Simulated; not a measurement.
BeBr2 in the CdI2 structure was relaxed with 3 functionals in a PAW code, cell and atoms free, the symmetry of the start kept (meshes: PBE-D3(BJ) 12×12×4, r2SCAN+rVV10 12×12×4, PBE-D4 12×12×4). The cell comes from a prototype generator: it can be a known phase or a hypothetical one. Spin polarisation is off.

The PBE-D4 result:
```
Be Br
1.0
     3.47051    0.00000    0.00000
    -1.73525    3.00555    0.00000
     0.00000    0.00000    6.15248
Be Br
1 2
Direct
  0.00000 0.00000 0.00000
  0.33333 0.66667 0.22194
  0.66667 0.33333 0.77806
```

It is trigonal, P-3m1 (No. 164); conventional cell a = 3.471 Å, c = 6.152 Å, 21.39 Å³ an atom. Around Be lie 6 Br at 2.42 Å; around Br lie 3 Be at 2.42 Å.

(1) How does the cell change with PBE-D3(BJ)?

(2) How does the cell change with r2SCAN+rVV10?

## Answers

(1) a = 3.465 Å, c = 6.109 Å; the volume differs by -1.0 % from PBE-D4's. Around Be lie 6 Br at 2.42 Å; around Br lie 3 Be at 2.42 Å.

(2) a = 3.485 Å, c = 6.100 Å; the volume differs by 0.0 % from PBE-D4's. Be has 6 Br at 2.43 Å; Br has 3 Be at 2.43 Å.

Wall times with 3 atoms in the input: PBE band structure, 2.9 s; PBE-D4 relaxation, 9.6 s; PBE-D3(BJ) relaxation, 14 s; r2SCAN+rVV10 relaxation, 27 s. They ran on 2 threads of Arm Neoverse V1. The times give a sense of scale, and aren't a controlled comparison. The hosts were shared with other jobs. The program was a development build.
